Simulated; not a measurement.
# AlN: levels at named points, part 2 of 3

Aim: the gap, band edges and levels at named points of AlN.

DFT PBEsol, scalar-relativistic, plane waves, PAW. Earlier steps stand in the parts before. Steps at another level of theory say so in their titles or inputs.

## (3) Full relaxation

input.yaml

```yaml
crystal:
  lattice:
    - [3.09729449, 0.0, 0.0]
    - [-1.54864725, 2.68233571, 0.0]
    - [0.0, 0.0, 5.03164256]
  atoms:
    - { symbol: Al, position: [0.33333333, 0.66666667, 0.0] }
    - { symbol: Al, position: [0.66666667, 0.33333333, 0.5] }
    - { symbol: "N", position: [0.33333333, 0.66666667, 0.375] }
    - { symbol: "N", position: [0.66666667, 0.33333333, 0.875] }
basis:
  ecutwfc: 420
kpoints:
  mp_grid: { grid: [9, 9, 6] }
hamiltonian:
  xc: pbesol
scf:
  occupations: { method: gaussian, width: 0.02 }
output:
  forces: true
  stress: true
  eigenvalues: true
relax:
  adjacent_minimum: "off"
  f_tol: 0.005
  max_steps: 80
  cell: { stress_tol: 0.05 }
```

On the command line:

```bash
$ dft run input.yaml --threads 2 --pin off --max-ram 5120MiB --backend cpu --events-out ev --progress --plain --runs-dir out
```

The program printed:

```text
Warning: RAYON_NUM_THREADS=2 ignored (pool sized by the plan → 2); use --threads N
Engine: dft, x86_64-unknown-linux-gnu
[... 4 set-up lines as earlier in the session ...]
  exchange = pbesol_x
  correlation = pbesol_c
Crystal: 4 atoms, lattice volume = 41.803 Å³
Basis set: ecut = 420 eV, 785 PW (Γ), exchange–correlation on 48×48×72 points (8 copies of the dense FFT grid, shifted against one another)
Bands: 12, of which v1, the nominal top of the filled ones, is band 8 counted from 1 (7 counted from 0)
[... 2 set-up lines as earlier in the session ...]
k-points: 48 of 486 (time reversal used)
Non-local potential: Al, projectors of the file, l = 0: 2, l = 1: 2, l = 2: 1
Non-local potential: N, projectors of the file, l = 0: 2, l = 1: 2, l = 2: 1
PAW form: soft (Blöchl's): semilocal exchange-correlation on the pseudo side does not see the compensation charge
PAW frozen core: Al, regenerated for the run's functional, and the local potential with it (the file was generated under x = pbe(κ = 0.804, μ = 0.2195149727645171), c = pbe(β = 0.06672455060314922))
PAW frozen core: N, regenerated for the run's functional, and the local potential with it (the file was generated under x = pbe(κ = 0.804, μ = 0.2195149727645171), c = pbe(β = 0.06672455060314922))
PAW one-centre angular grid: Al, 110 points (default); XC on 64 Gauss nodes
PAW one-centre angular grid: N, 110 points (default); XC on 64 Gauss nodes
Initial density: superposition of atomic densities (neutral atoms: chi_scale 0, normalization atom), corrected by the library's trained network
Initial wavefunctions: pseudopotential atomic-orbital guess
Functional: x = pbesol(κ = 0.804, μ = 0.12345679012345678), c = pbesol(β = 0.046)
SCF iter   1: F=—  HF=-1811.919536 eV  |F-HF|=—  |Δ(HF+E_count)|=         —  Δρ=1.04e-2  dr2=4.85e-2  ethr=1.77e-3  ⟨swp⟩=6.3  Hψ=3934  notcnv=0
preconditioner: auto → none  [insulator: Δε(μ)=4.158 eV  Ē_g=12.944 eV  σ=0.020 eV  W_gap=1.00  n_scr=2 (ndim 8)  ℏωp=23.0 eV  f_vac=0.000  D(μ)=0.00/eV (n_scr^D=0)  ε∞_Penn≈4.1]
SCF iter   2: F=—  HF=-1811.905742 eV  |F-HF|=—  |Δ(HF+E_count)|=   1.38e-2  Δρ=1.33e-3  dr2=7.91e-4  ethr=3.03e-4  ⟨swp⟩=3.0  Hψ=1446  notcnv=0
SCF iter   3: F=—  HF=-1811.905585 eV  |F-HF|=—  |Δ(HF+E_count)|=   1.57e-4  Δρ=4.84e-4  dr2=5.25e-5  ethr=4.94e-6  ⟨swp⟩=2.1  Hψ=915  notcnv=0
SCF iter   4: F=—  HF=-1811.905428 eV  |F-HF|=—  |Δ(HF+E_count)|=   1.57e-4  Δρ=2.06e-5  dr2=7.01e-8  ethr=6.25e-10  ⟨swp⟩=4.9  Hψ=3258  notcnv=0
iter 5 did not close the SCF: its close was put off for the readings that it lacked (scf_convergence_deferred on its scf_iter line)
SCF iter   5: F=-1811.905428 eV  HF=-1811.905428 eV  |F-HF|=3.18e-12  |Δ(HF+E_count)|=   3.47e-8  Δρ=1.82e-6  dr2=7.37e-10  ethr=4.38e-10  ⟨swp⟩=2.4  Hψ=949  notcnv=0
SCF iter   6: F=-1811.905428 eV  HF=-1811.905428 eV  |F-HF|=2.34e-11  |Δ(HF+E_count)|=  1.87e-10  Δρ=4.44e-7  dr2=4.93e-11  ethr=4.60e-12  ⟨swp⟩=1.0  Hψ=1681  notcnv=0
SCF 1 converged in 6 iterations: F = -1811.905428 eV  dr2 = 4.93e-11
relax step   1: F+E_penalty+E_count = -1811.90542823 eV  Δ(F+E_penalty+E_count) = +0.000e0 eV  max|allowed force component| = 2.830e-1 eV/Å  Δτ_max = 0.0000 Å  P = +0.415 GPa  Ω = 41.803 Å³  (6 SCF iters, dr2 threshold 1.00e-7 eV, accepted)
Crystal: 4 atoms, lattice volume = 41.842 Å³
Basis set: ecut = 420 eV, 809 PW (Γ), exchange–correlation on 48×48×72 points (8 copies of the dense FFT grid, shifted against one another)
Initial density: handed on by an earlier stage of this run
Initial wavefunctions: those handed on with the density
iter 1 solved again at ethr=3.34e-6 eV; its pass at ethr=3.10e-3 eV (dr2=5.35e-4 eV) is discarded
SCF iter   1: F=—  HF=-1811.913343 eV  |F-HF|=—  |Δ(HF+E_count)|=         —  Δρ=1.22e-3  dr2=5.72e-4  ethr=3.34e-6  ⟨swp⟩=2.0  Hψ=4041  notcnv=0
preconditioner: auto → none  [insulator: Δε(μ)=4.167 eV  Ē_g=13.011 eV  σ=0.020 eV  W_gap=1.00  n_scr=2 (ndim 8)  ℏωp=23.0 eV  f_vac=0.000  D(μ)=0.00/eV (n_scr^D=0)  ε∞_Penn≈4.1]
SCF iter   2: F=—  HF=-1811.913192 eV  |F-HF|=—  |Δ(HF+E_count)|=   1.50e-4  Δρ=5.30e-4  dr2=9.09e-5  ethr=3.34e-6  ⟨swp⟩=2.0  Hψ=934  notcnv=0
SCF iter   3: F=—  HF=-1811.913036 eV  |F-HF|=—  |Δ(HF+E_count)|=   1.57e-4  Δρ=6.02e-5  dr2=6.89e-7  ethr=5.68e-7  ⟨swp⟩=2.0  Hψ=960  notcnv=0
iter 4 did not close the SCF: its close was put off for the readings that it lacked (scf_convergence_deferred on its scf_iter line)
SCF iter   4: F=-1811.913036 eV  HF=-1811.913036 eV  |F-HF|=4.07e-9  |Δ(HF+E_count)|=   2.61e-7  Δρ=1.30e-5  dr2=2.95e-8  ethr=4.31e-9  ⟨swp⟩=2.0  Hψ=940  notcnv=0
iter 5 did not close the SCF: its close was put off for the readings that it lacked (scf_convergence_deferred on its scf_iter line)
SCF iter   5: F=-1811.913036 eV  HF=-1811.913036 eV  |F-HF|=9.18e-10  |Δ(HF+E_count)|=   1.04e-8  Δρ=2.59e-6  dr2=1.80e-9  ethr=1.85e-10  ⟨swp⟩=2.2  Hψ=878  notcnv=0
SCF iter   6: F=-1811.913036 eV  HF=-1811.913036 eV  |F-HF|=7.28e-12  |Δ(HF+E_count)|=  1.41e-10  Δρ=3.37e-7  dr2=1.18e-11  ethr=1.13e-11  ⟨swp⟩=1.0  Hψ=1642  notcnv=0
SCF 2 converged in 6 iterations: F = -1811.913036 eV  dr2 = 1.18e-11
relax step   2: F+E_penalty+E_count = -1811.91303607 eV  Δ(F+E_penalty+E_count) = -7.608e-3 eV  max|allowed force component| = 2.039e-1 eV/Å  Δτ_max = 0.0080 Å  P = +0.117 GPa  Ω = 41.842 Å³  energy of the carried Pulay correction = -1.276e-4 eV  (6 SCF iters, dr2 threshold 4.00e-7 eV, accepted)
Crystal: 4 atoms, lattice volume = 41.859 Å³
iter 1 solved again at ethr=2.71e-6 eV; its pass at ethr=3.10e-3 eV (dr2=4.33e-4 eV) is discarded
SCF iter   1: F=—  HF=-1811.916205 eV  |F-HF|=—  |Δ(HF+E_count)|=         —  Δρ=9.92e-4  dr2=4.52e-4  ethr=2.71e-6  ⟨swp⟩=2.4  Hψ=3925  notcnv=0
preconditioner: auto → none  [insulator: Δε(μ)=4.106 eV  Ē_g=13.010 eV  σ=0.020 eV  W_gap=1.00  n_scr=2 (ndim 8)  ℏωp=23.0 eV  f_vac=0.000  D(μ)=0.00/eV (n_scr^D=0)  ε∞_Penn≈4.1]
SCF iter   2: F=—  HF=-1811.916052 eV  |F-HF|=—  |Δ(HF+E_count)|=   1.53e-4  Δρ=3.55e-4  dr2=4.43e-5  ethr=2.71e-6  ⟨swp⟩=2.3  Hψ=934  notcnv=0
SCF iter   3: F=—  HF=-1811.915920 eV  |F-HF|=—  |Δ(HF+E_count)|=   1.32e-4  Δρ=7.96e-5  dr2=1.24e-6  ethr=2.77e-7  ⟨swp⟩=2.1  Hψ=925  notcnv=0
iter 4 did not close the SCF: its close was put off for the readings that it lacked (scf_convergence_deferred on its scf_iter line)
SCF iter   4: F=-1811.915921 eV  HF=-1811.915921 eV  |F-HF|=7.64e-9  |Δ(HF+E_count)|=   2.32e-7  Δρ=7.83e-6  dr2=1.56e-8  ethr=7.73e-9  ⟨swp⟩=1.0  Hψ=576  notcnv=0
iter 5 did not close the SCF: its close was put off for the readings that it lacked (scf_convergence_deferred on its scf_iter line)
SCF iter   5: F=-1811.915921 eV  HF=-1811.915921 eV  |F-HF|=1.40e-10  |Δ(HF+E_count)|=   1.96e-9  Δρ=1.95e-6  dr2=5.35e-10  ethr=9.78e-11  ⟨swp⟩=2.0  Hψ=885  notcnv=0
SCF iter   6: F=-1811.915921 eV  HF=-1811.915921 eV  |F-HF|=2.50e-12  |Δ(HF+E_count)|=  2.45e-10  Δρ=2.84e-7  dr2=1.02e-11  ethr=3.35e-12  ⟨swp⟩=1.0  Hψ=1730  notcnv=0
SCF 3 converged in 6 iterations: F = -1811.915921 eV  dr2 = 1.02e-11
relax step   3: F+E_penalty+E_count = -1811.91592063 eV  Δ(F+E_penalty+E_count) = -2.885e-3 eV  max|allowed force component| = 7.514e-2 eV/Å  Δτ_max = 0.0068 Å  P = -0.053 GPa  Ω = 41.859 Å³  energy of the carried Pulay correction = -1.816e-4 eV  (6 SCF iters, dr2 threshold 4.00e-7 eV, accepted)
Crystal: 4 atoms, lattice volume = 41.844 Å³
iter 1 solved again at ethr=8.25e-7 eV; its pass at ethr=3.10e-3 eV (dr2=1.32e-4 eV) is discarded
SCF iter   1: F=—  HF=-1811.916609 eV  |F-HF|=—  |Δ(HF+E_count)|=         —  Δρ=6.12e-4  dr2=1.49e-4  ethr=8.25e-7  ⟨swp⟩=2.5  Hψ=3723  notcnv=0
preconditioner: auto → none  [insulator: Δε(μ)=4.095 eV  Ē_g=13.015 eV  σ=0.020 eV  W_gap=1.00  n_scr=2 (ndim 8)  ℏωp=23.0 eV  f_vac=0.000  D(μ)=0.00/eV (n_scr^D=0)  ε∞_Penn≈4.1]
SCF iter   2: F=—  HF=-1811.916433 eV  |F-HF|=—  |Δ(HF+E_count)|=   1.76e-4  Δρ=1.94e-4  dr2=1.18e-5  ethr=8.25e-7  ⟨swp⟩=2.6  Hψ=913  notcnv=0
iter 3 did not close the SCF: its close was put off for the readings that it lacked (scf_convergence_deferred on its scf_iter line)
SCF iter   3: F=-1811.916430 eV  HF=-1811.916430 eV  |F-HF|=2.05e-8  |Δ(HF+E_count)|=   3.39e-6  Δρ=3.80e-5  dr2=2.38e-7  ethr=7.35e-8  ⟨swp⟩=2.6  Hψ=932  notcnv=0
iter 4 did not close the SCF: its close was put off for the readings that it lacked (scf_convergence_deferred on its scf_iter line)
SCF iter   4: F=-1811.916430 eV  HF=-1811.916430 eV  |F-HF|=2.79e-9  |Δ(HF+E_count)|=   3.11e-8  Δρ=3.99e-6  dr2=4.75e-9  ethr=1.49e-9  ⟨swp⟩=2.0  Hψ=940  notcnv=0
iter 5 did not close the SCF: its close was put off for the readings that it lacked (scf_convergence_deferred on its scf_iter line)
SCF iter   5: F=-1811.916430 eV  HF=-1811.916430 eV  |F-HF|=2.02e-11  |Δ(HF+E_count)|=  7.62e-10  Δρ=8.06e-7  dr2=1.43e-10  ethr=2.97e-11  ⟨swp⟩=2.1  Hψ=868  notcnv=0
SCF iter   6: F=-1811.916430 eV  HF=-1811.916430 eV  |F-HF|=2.27e-13  |Δ(HF+E_count)|=  2.00e-11  Δρ=1.28e-7  dr2=2.34e-12  ethr=1.00e-12  ⟨swp⟩=1.0  Hψ=1727  notcnv=0
SCF 4 converged in 6 iterations: F = -1811.916430 eV  dr2 = 2.34e-12
relax step   4: F+E_penalty+E_count = -1811.91642995 eV  Δ(F+E_penalty+E_count) = -5.093e-4 eV  max|allowed force component| = 7.925e-4 eV/Å  Δτ_max = 0.0026 Å  P = +0.008 GPa  Ω = 41.844 Å³  energy of the carried Pulay correction = -1.327e-4 eV  (6 SCF iters, dr2 threshold 4.00e-7 eV, accepted)
Initial wavefunctions: pseudopotential atomic-orbital guess (no wavefunctions were taken with the density)
iter 1 solved again at ethr=8.03e-9 eV; its pass at ethr=3.10e-3 eV (dr2=1.29e-6 eV) is discarded
SCF iter   1: F=—  HF=-1811.916749 eV  |F-HF|=—  |Δ(HF+E_count)|=         —  Δρ=6.21e-5  dr2=1.57e-7  ethr=8.03e-9  ⟨swp⟩=3.1  Hψ=5623  notcnv=0
preconditioner: auto → none  [insulator: Δε(μ)=4.097 eV  Ē_g=13.015 eV  σ=0.020 eV  W_gap=1.00  n_scr=2 (ndim 8)  ℏωp=23.0 eV  f_vac=0.000  D(μ)=0.00/eV (n_scr^D=0)  ε∞_Penn≈4.1]
SCF iter   2: F=—  HF=-1811.916633 eV  |F-HF|=—  |Δ(HF+E_count)|=   1.16e-4  Δρ=3.15e-5  dr2=3.92e-8  ethr=9.83e-10  ⟨swp⟩=2.0  Hψ=944  notcnv=0
SCF iter   3: F=—  HF=-1811.916633 eV  |F-HF|=—  |Δ(HF+E_count)|=   1.63e-7  Δρ=4.08e-6  dr2=3.11e-9  ethr=2.45e-10  ⟨swp⟩=2.1  Hψ=879  notcnv=0
SCF iter   4: F=—  HF=-1811.916633 eV  |F-HF|=—  |Δ(HF+E_count)|=  8.57e-10  Δρ=8.30e-7  dr2=1.60e-10  ethr=1.94e-11  ⟨swp⟩=2.3  Hψ=921  notcnv=0
iter 5 did not close the SCF: its close was put off for the readings that it lacked (scf_convergence_deferred on its scf_iter line)
SCF iter   5: F=-1811.916633 eV  HF=-1811.916633 eV  |F-HF|=1.82e-12  |Δ(HF+E_count)|=  4.09e-12  Δρ=3.42e-7  dr2=2.51e-11  ethr=1.00e-12  ⟨swp⟩=1.0  Hψ=582  notcnv=0
SCF iter   6: F=-1811.916633 eV  HF=-1811.916633 eV  |F-HF|=2.27e-13  |Δ(HF+E_count)|=  2.96e-12  Δρ=3.07e-8  dr2=1.69e-13  ethr=1.00e-12  ⟨swp⟩=2.9  Hψ=1893  notcnv=0
SCF 5 converged in 6 iterations: F = -1811.916633 eV  dr2 = 1.69e-13
relax step   5: F+E_penalty+E_count = -1811.91663317 eV  Δ(F+E_penalty+E_count) = -2.032e-4 eV  max|allowed force component| = 8.139e-4 eV/Å  Δτ_max = 0.0000 Å  P = +0.016 GPa  Ω = 41.844 Å³  stress off target by 5.10e-2 GPa  SCF on the basis re-selected at this cell (its energy is not comparable with the rows above)  (6 SCF iters)
basis re-selected at this cell: Δ(F+E_penalty+E_count) = -2.032e-4 eV, ΔP = +0.008 GPa vs the last step (what re-selecting the basis moved, of the pressure what is left beyond the Pulay correction that the steps carried, after the strain that the cell walked since its last selection, with what the two solves' SCF thresholds leave and, on support functions, any second-order correction that the steps lacked; it is no measure of the basis error at this ecutwfc). This SCF's stress stands 5.10e-2 GPa from its target on what of the cell is left free (relax.cell.stress_tol is 5.00e-2 GPa) and its largest allowed force component is 8.14e-4 eV/Å (relax.f_tol is 5.00e-3 eV/Å): not within both, so this SCF does not close the relaxation
Crystal: 4 atoms, lattice volume = 41.846 Å³
iter 1 solved again at ethr=2.58e-9 eV; its pass at ethr=3.10e-3 eV (dr2=4.12e-7 eV) is discarded
SCF iter   1: F=—  HF=-1811.916746 eV  |F-HF|=—  |Δ(HF+E_count)|=         —  Δρ=4.20e-5  dr2=5.74e-7  ethr=2.58e-9  ⟨swp⟩=2.3  Hψ=3921  notcnv=0
preconditioner: auto → none  [insulator: Δε(μ)=4.095 eV  Ē_g=13.014 eV  σ=0.020 eV  W_gap=1.00  n_scr=2 (ndim 8)  ℏωp=23.0 eV  f_vac=0.000  D(μ)=0.00/eV (n_scr^D=0)  ε∞_Penn≈4.1]
SCF iter   2: F=—  HF=-1811.916630 eV  |F-HF|=—  |Δ(HF+E_count)|=   1.16e-4  Δρ=1.73e-5  dr2=9.89e-8  ethr=2.58e-9  ⟨swp⟩=2.0  Hψ=942  notcnv=0
iter 3 did not close the SCF: its close was put off for the readings that it lacked (scf_convergence_deferred on its scf_iter line)
SCF iter   3: F=-1811.916630 eV  HF=-1811.916630 eV  |F-HF|=1.30e-10  |Δ(HF+E_count)|=   2.43e-8  Δρ=2.15e-6  dr2=1.06e-9  ethr=6.18e-10  ⟨swp⟩=2.4  Hψ=960  notcnv=0
iter 4 did not close the SCF: its close was put off for the readings that it lacked (scf_convergence_deferred on its scf_iter line)
SCF iter   4: F=-1811.916630 eV  HF=-1811.916630 eV  |F-HF|=2.27e-11  |Δ(HF+E_count)|=  2.84e-11  Δρ=7.99e-7  dr2=1.14e-10  ethr=6.60e-12  ⟨swp⟩=2.0  Hψ=868  notcnv=0
iter 5 did not close the SCF: its close was put off for the readings that it lacked (scf_convergence_deferred on its scf_iter line)
SCF iter   5: F=-1811.916630 eV  HF=-1811.916630 eV  |F-HF|=4.55e-12  |Δ(HF+E_count)|=  3.05e-11  Δρ=1.63e-7  dr2=7.98e-12  ethr=1.00e-12  ⟨swp⟩=1.7  Hψ=816  notcnv=0
SCF iter   6: F=-1811.916630 eV  HF=-1811.916630 eV  |F-HF|=2.27e-13  |Δ(HF+E_count)|=  1.82e-12  Δρ=1.60e-8  dr2=3.02e-14  ethr=1.00e-12  ⟨swp⟩=1.0  Hψ=1344  notcnv=0
SCF 6 converged in 6 iterations: F = -1811.916630 eV  dr2 = 3.02e-14
relax step   6: F+E_penalty+E_count = -1811.91663015 eV  Δ(F+E_penalty+E_count) = +3.015e-6 eV  max|allowed force component| = 6.455e-5 eV/Å  Δτ_max = 0.0002 Å  P = +0.002 GPa  Ω = 41.846 Å³  energy of the carried Pulay correction = -6.919e-6 eV  (6 SCF iters, dr2 threshold 6.50e-9 eV, accepted)
iter 1 solved again at ethr=6.75e-9 eV; its pass at ethr=3.10e-3 eV (dr2=1.08e-6 eV) is discarded
SCF iter   1: F=—  HF=-1811.916768 eV  |F-HF|=—  |Δ(HF+E_count)|=         —  Δρ=6.63e-6  dr2=6.58e-9  ethr=6.75e-9  ⟨swp⟩=3.1  Hψ=5629  notcnv=0
SCF iter   2: F=—  HF=-1811.916652 eV  |F-HF|=—  |Δ(HF+E_count)|=   1.16e-4  Δρ=3.82e-6  dr2=2.58e-9  ethr=4.12e-11  ⟨swp⟩=3.1  Hψ=1162  notcnv=0
SCF iter   3: F=—  HF=-1811.916652 eV  |F-HF|=—  |Δ(HF+E_count)|=  1.85e-10  Δρ=2.60e-6  dr2=9.02e-10  ethr=1.61e-11  ⟨swp⟩=1.0  Hψ=576  notcnv=0
iter 4 did not close the SCF: its close was put off for the readings that it lacked (scf_convergence_deferred on its scf_iter line)
SCF iter   4: F=-1811.916652 eV  HF=-1811.916652 eV  |F-HF|=1.05e-11  |Δ(HF+E_count)|=  6.11e-10  Δρ=3.89e-7  dr2=1.83e-11  ethr=5.64e-12  ⟨swp⟩=2.0  Hψ=956  notcnv=0
iter 5 did not close the SCF: its close was put off for the readings that it lacked (scf_convergence_deferred on its scf_iter line)
SCF iter   5: F=-1811.916652 eV  HF=-1811.916652 eV  |F-HF|=2.05e-12  |Δ(HF+E_count)|=  1.86e-11  Δρ=1.44e-7  dr2=5.17e-12  ethr=1.00e-12  ⟨swp⟩=1.0  Hψ=576  notcnv=0
SCF iter   6: F=-1811.916652 eV  HF=-1811.916652 eV  |F-HF|=4.55e-13  |Δ(HF+E_count)|=  9.09e-13  Δρ=7.99e-8  dr2=1.50e-12  ethr=1.00e-12  ⟨swp⟩=2.1  Hψ=1768  notcnv=0
SCF 7 converged in 6 iterations: F = -1811.916652 eV  dr2 = 1.50e-12
relax step   7: F+E_penalty+E_count = -1811.91665211 eV  Δ(F+E_penalty+E_count) = -2.196e-5 eV  max|allowed force component| = 5.598e-5 eV/Å  Δτ_max = 0.0000 Å  P = +0.002 GPa  Ω = 41.846 Å³  stress off target by 3.86e-3 GPa  SCF on the basis re-selected at this cell (its energy is not comparable with the rows above)  (6 SCF iters)
basis re-selected at this cell: Δ(F+E_penalty+E_count) = -2.196e-5 eV, ΔP = +0.000 GPa vs the last step (what re-selecting the basis moved, of the pressure what is left beyond the Pulay correction that the steps carried, after the strain that the cell walked since its last selection, with what the two solves' SCF thresholds leave and, on support functions, any second-order correction that the steps lacked; it is no measure of the basis error at this ecutwfc). This SCF's stress stands 3.86e-3 GPa from its target on what of the cell is left free (relax.cell.stress_tol is 5.00e-2 GPa) and its largest allowed force component is 5.60e-5 eV/Å (relax.f_tol is 5.00e-3 eV/Å): within both
SCF converged after 6 iterations
Free energy (F): -1811.916652 eV
Harris-Foulkes:  -1811.916652 eV  (|F-HF|=4.55e-13)
Internal energy: -1811.916652 eV  (E = F + TS)
E sigma→0 (E₀):  -1811.916652 eV
Fermi energy:    9.088071 eV
--- Per-component energies (eV) ---
  E_band       = 28.521861
  E_kinetic    = 317.498341
  E_local      = -446.173834  (includes V_loc(G=0)·N_el)
  E_nonlocal   = 111.267945
  E_hartree    = 153.722782
  E_xc         = -201.378981
  E_vxc        = -214.926900  (∫ρ·V_xc dr)
  E_paw        = -1155.479183  (= ΣΔE_a)
  E_vpaw       = -46.589435  (= ΣTr[D̂ρ^β])
  E_aug_tail   = 0.000188  (compensation charges beyond the density's cutoff)
  E_ewald      = -591.468387
  E_core_change = 0.094476  (= ΣΔE_core)
  E_smearing   = -0.000000  (= −TS)
  E_closure    = 0.000000  (closes the sum)
  Σ components = -1811.916652   (vs F -1811.916652, Δ=0.00e0)
--- Forces (eV/Å), atoms counted from 1 ---
  atom   1  Al    -0.00000000     0.00000000    -0.00005245
  atom   2  Al     0.00000000    -0.00000000    -0.00005245
  atom   3  N      0.00000000    -0.00000000     0.00005951
  atom   4  N      0.00000000     0.00000000     0.00005951
  max |Σ_I F_I| component: 1.41e-5 eV/Å
--- Stress (GPa, compression-positive) ---
        0.003858      -0.000000       0.000000
       -0.000000       0.003858       0.000000
        0.000000       0.000000      -0.002409
  P = ⅓ Tr σ = 0.0018 GPa (0.018 kbar)
--- Band table (eV; the first three rows and the last of 48) ---
  k-point 0: bands = ["-8.1121", "-5.9369", "0.9960", "6.1626", "6.1626", "6.8169", "6.8169", "7.0408", "11.1354", "13.5806", "17.5262", "18.0549"]
  k-point 1: bands = ["-8.0048", "-6.1485", "1.3715", "6.2041", "6.2041", "6.4290", "6.7704", "6.7704", "11.6351", "13.6481", "17.3507", "18.0231"]
  k-point 2: bands = ["-7.6939", "-6.6502", "2.3536", "5.1276", "6.3190", "6.3190", "6.6458", "6.6458", "12.5902", "13.7114", "17.0702", "18.0560"]
  k-point 47: bands = ["-5.5356", "-5.5356", "2.1656", "2.1656", "3.1282", "3.1282", "6.2397", "6.2397", "14.3198", "14.3198", "14.7374", "14.7374"]
--- Relaxed structure (5 steps of the walk, 5 accepted, 2 SCFs on fresh bases) ---
  F+E_penalty+E_count = -1811.91665211 eV   max|allowed force component| = 5.598e-5 eV/Å   (the final SCF, on the basis selected at the relaxed cell)
  cell:  # Å, volume = 41.8456 Å³
    - [3.113783272784569, 2.9021193003535023e-9, 2.864780670206639e-35]
    - [-1.5568916389055933, 2.6966154146594272, -1.1355679404690936e-34]
    - [4.653735617959031e-35, -1.8614704704114958e-34, 4.983588302363841]
  atoms:
    - { symbol: Al, position: [0.3333333333333332, 0.6666666666666666, -0.0034913257619343103] }
    - { symbol: Al, position: [0.6666666666666665, 0.33333333333333326, 0.4965086742380656] }
    - { symbol: N, position: [0.3333333333333332, 0.6666666666666666, 0.3784913257619342] }
    - { symbol: N, position: [0.6666666666666665, 0.33333333333333326, 0.8784913257619341] }
```

Wall time 7.7 s (2 threads of Intel Xeon Platinum 8488C (Sapphire Rapids), shared host); peak memory 0.35 GiB.

The steps of the relaxation:

| step | E - E(step 1) (eV/cell) | largest force component (eV/Å) | pressure (GPa) | volume (Å³) |
| --- | --- | --- | --- | --- |
| 1 | 0.0000 | 0.2830 | 0.42 | 41.80 |
| 2 | -0.0076 | 0.2039 | 0.12 | 41.84 |
| 3 | -0.0105 | 0.0751 | -0.05 | 41.86 |
| 4 | -0.0110 | 0.0008 | 0.01 | 41.84 |
| 5 | -0.0112 | 0.0008 | 0.02 | 41.84 |
| 6 | -0.0112 | 0.0001 | 0.00 | 41.85 |
| 7 | -0.0112 | 0.0001 | 0.00 | 41.85 |

Step 1 is the start. Steps 5, 7 each repeat the geometry before them on a plane-wave basis chosen anew, so the energy can jump there without any move.

|  | before | after | change |
| --- | --- | --- | --- |
| a (Å) | 3.097 | 3.114 | +0.5 % |
| b (Å) | 3.097 | 3.114 | +0.5 % |
| c (Å) | 5.032 | 4.984 | -1.0 % |
| volume (Å³/atom) | 10.45 | 10.46 | +0.1 % |
| shortest distance (Å) | 1.887 | 1.892 | +0.2 % |
| space group (0.01 Å) | P6_3mc | P6_3mc | same |

Forces and stress were held to the start's 12 operations: a distortion of lower symmetry was not tested.

## (4) Band edges over the whole zone

input.yaml

```yaml
crystal:
  lattice:
    - [3.1137832728, 2.9e-09, 0.0]
    - [-1.5568916389, 2.6966154147, 0.0]
    - [0.0, 0.0, 4.9835883024]
  atoms:
    - { symbol: Al, position: [0.3333333333, 0.6666666667, -0.0034913258] }
    - { symbol: Al, position: [0.6666666667, 0.3333333333, 0.4965086742] }
    - { symbol: "N", position: [0.3333333333, 0.6666666667, 0.3784913258] }
    - { symbol: "N", position: [0.6666666667, 0.3333333333, 0.8784913258] }
basis:
  ecutwfc: 420
kpoints:
  mp_grid: { grid: [9, 9, 6] }
  band_path: { path: [VBM, CBM], npoints: 2 }
hamiltonian:
  xc: pbesol
scf:
  occupations: { method: gaussian, width: 0.02 }
output:
  forces: true
  stress: true
  eigenvalues: true
```

On the command line:

```bash
$ dft run input.yaml --threads 2 --pin off --max-ram 5120MiB --backend cpu --events-out ev --progress --plain --runs-dir out
```

The program printed (excerpt; [...] marks lines left out):

```text
Warning: RAYON_NUM_THREADS=2 ignored (pool sized by the plan → 2); use --threads N
[...]
[... 4 set-up lines as earlier in the session ...]
[...]
Crystal: 4 atoms, lattice volume = 41.846 Å³
[...]
  atom   3  N     -0.00000000     0.00000000     0.00005734
  atom   4  N      0.00000000    -0.00000000     0.00005734
[...]
--- Stress (GPa, compression-positive) ---
        0.003860       0.000000       0.000000
       -0.000000       0.003860       0.000000
        0.000000       0.000000      -0.002425
  P = ⅓ Tr σ = 0.0018 GPa (0.018 kbar)
--- Band table (eV; the first three rows and the last of 48) ---
  k-point 0: bands = ["-8.1121", "-5.9369", "0.9960", "6.1626", "6.1626", "6.8169", "6.8169", "7.0408", "11.1354", "13.5806", "17.5262", "18.0549"]
[...]
```

Wall time 2.2 s (2 threads of Intel Xeon Platinum 8488C (Sapphire Rapids), shared host); peak memory 0.33 GiB.

(Part 2 of 3 ends here.)
